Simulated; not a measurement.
**Structure optimisation: zirconium, fcc**

Method: DFT, LDA (PW92), plane waves (420 eV) with PAW, scalar-relativistic. (PAW data from PBE, frozen cores regenerated.)

k-point mesh 12×12×12, Fermi-Dirac smearing 0.1 eV, no spin polarisation. Cell and atoms relax.

Starting structure:

```yaml
crystal:
  lattice:
    - [0.00000, 2.26633, 2.26633]
    - [2.26633, 0.00000, 2.26633]
    - [2.26633, 2.26633, 0.00000]
  atoms:
    - { symbol: Zr, position: [0.00000, 0.00000, 0.00000] }
```

Q: What cell does the relaxation end in?

A: Fm-3m with a = 4.418 Å; 21.56 Å³ per atom against 23.28 at the start (-7.4 %).

Q: How much energy does the relaxation gain?

A: 39.2 meV per atom.

Timing: the run behind this needed 3.7 s of wall time on 2 threads of Arm Neoverse V1. The host was shared with other jobs. The program was a development build.
